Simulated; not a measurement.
The calculation used an electronic-structure code, DFT PBE, scalar-relativistic, plane waves, PAW. Settings: cutoff 420 eV, Γ-centred meshes spaced at most about 0.3 Å⁻¹ (2π included), Gaussian smearing. No spin polarisation.

Each guess is relaxed in cell and atoms at zero pressure, on a coarse mesh first where it starts far from rest and then on a converged one. The steps can't lower the symmetry of the start, but it can rise. Energies are static (0 K, no zero-point motion).

Two unrelaxed guesses for Al₂GaP₃:

A.

Space group P3m1 (No. 156). a = 3.728 Å, b = 3.728 Å, c = 9.131 Å, α = 90.00°, β = 90.00°, γ = 120.00°
```json
{"atom": "Al", "site": "1b", "symmetry": "3m.", "x": "0.3333", "y": "0.6667", "z": "0.0000"}
{"atom": "Al", "site": "1c", "symmetry": "3m.", "x": "0.6667", "y": "0.3333", "z": "0.6667"}
{"atom": "Ga", "site": "1a", "symmetry": "3m.", "x": "0.0000", "y": "0.0000", "z": "0.3333"}
{"atom": "P", "site": "1b", "symmetry": "3m.", "x": "0.3333", "y": "0.6667", "z": "0.7500"}
{"atom": "P", "site": "1c", "symmetry": "3m.", "x": "0.6667", "y": "0.3333", "z": "0.4167"}
{"atom": "P", "site": "1a", "symmetry": "3m.", "x": "0.0000", "y": "0.0000", "z": "0.0833"}
```

B.

Space group P6_3mc (No. 186). a = 3.721 Å, b = 3.721 Å, c = 18.325 Å, α = 90.00°, β = 90.00°, γ = 120.00°
```tsv
atom	site	symmetry	x	y	z
Al	2b	3m.	0.3333	0.6667	0.0000
Al	2b	3m.	0.3333	0.6667	0.6667
Ga	2b	3m.	0.3333	0.6667	0.3334
P	2b	3m.	0.3333	0.6667	0.1250
P	2b	3m.	0.3333	0.6667	0.4583
P	2b	3m.	0.3333	0.6667	0.7916
```

Task: Which guess leads to the lower structure, and by how much?

Result: A ends lower, by 6 meV/atom. A: P3m1 at 18.3 Å³/atom → P3m1 at 20.9 Å³/atom; B: P6_3mc at 18.3 Å³/atom → P6_3mc at 20.9 Å³/atom. Counting P atoms around Al and Ga (those within 1.25 times the shortest such distance or 1.15 times the sum of covalent radii), the end of A and the end of B both have Al 4, Ga 4. End of A. Conventional cell: a = 3.895 Å, c = 9.538 Å. Al on its first site is surrounded by 4 P at 2.38–2.39 Å; Ga has 4 P at 2.39 Å; P on its first site is surrounded by 3 Al at 2.38 Å and 1 Ga at 2.39 Å; 3 more sites not described. End of B. Conventional cell: a = 3.886 Å, c = 19.165 Å. Around Al on its first site lie 4 P at 2.38–2.39 Å; Ga is surrounded by 4 P at 2.39 Å; P on its first site has 4 Al at 2.38–2.39 Å; 3 more sites not described.

Ends held by symmetry can be saddle points.
